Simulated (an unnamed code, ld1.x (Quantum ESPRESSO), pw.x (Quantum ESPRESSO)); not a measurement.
**From atom to crystal: ultrasoft potential for silicon (Si)**

* Element: Si (Z = 14)
* Generator: ld1.x (Quantum ESPRESSO) 7.5
* Type: ultrasoft
* Functional: PBE
* Relativity: scalar-relativistic
* Frozen core: [Ne]
* Valence charge: 4
* Reference configuration: 3s2 3p2
* Partial waves: 3s (bound): rcut 1.15, rcutus 1.50 bohr; 3s channel at 0.7 Ry: rcut 1.15, rcutus 1.50 bohr; 3p (bound): rcut 1.95, rcutus 2.40 bohr; 3p channel at 0.3 Ry: rcut 1.95, rcutus 2.40 bohr; 3d channel at 0.4 Ry: rcut 1.45, rcutus 1.90 bohr; 3d channel at 1.6 Ry: rcut 1.45, rcutus 1.90 bohr
* Local potential: all-electron potential smoothed inside 2.05 bohr (lloc = -1)
* Core correction: Bessel-smoothed model core inside 1.15 bohr
* Augmentation charge: PSQ, inside the norm-conserving radii

Crystal test: bcc Si in pw.x 7.5, no spin, 15³ k-points, Fermi–Dirac smearing 0.01 Ry, cutoffs 40/440 Ry. The reference is all-electron LAPW (unnamed code) with the same functional, mesh and smearing; V0 and B0 come from Birch–Murnaghan fits to the pressures at five volumes. Errors are pseudo minus all-electron; Δ is the rms difference of the E(V) curves that follow from these fits, minima aligned, over ±6 % about the mean V0. Mesh and smearing are coarse, so the numbers serve the comparison and aren't converged zero-temperature values; the lattice is a test structure that the element need not adopt.

```json
{"V (Å³/atom)": "13.863", "P all-electron (GPa)": "5.77", "P pseudo (GPa)": "5.94"}
{"V (Å³/atom)": "14.228", "P all-electron (GPa)": "2.88", "P pseudo (GPa)": "3.03"}
{"V (Å³/atom)": "14.593", "P all-electron (GPa)": "0.35", "P pseudo (GPa)": "0.49"}
{"V (Å³/atom)": "14.958", "P all-electron (GPa)": "-1.86", "P pseudo (GPa)": "-1.74"}
{"V (Å³/atom)": "15.323", "P all-electron (GPa)": "-3.80", "P pseudo (GPa)": "-3.68"}
```

All-electron: a0 = 3.083 Å (V0 = 14.65 Å³/atom), B0 = 93.0 GPa.

Pseudopotential: mean pressure error (GPa): +0.14; a0 (Å): 3.084; a0 error (%): +0.05; B0 error (%): -0.1; Δ (meV/atom): 0.4.

**Question.** At the middle volume, how do free energy and pressure move when the wave cutoff is lowered (ecutrho held at 440 Ry)?

**Answer.**

| cutoff (Ry) | shift of F (meV/atom) | shift of P (GPa) |
| --- | --- | --- |
| 18 | +24.8 | -0.69 |
| 24 | +6.4 | -0.06 |
| 32 | +1.8 | -0.08 |

The run at the middle volume (120 k-points, 6 iterations) took about 8.4 s on one core of a shared host (Neoverse-V1, 32 threads, 247 GiB, load 14).
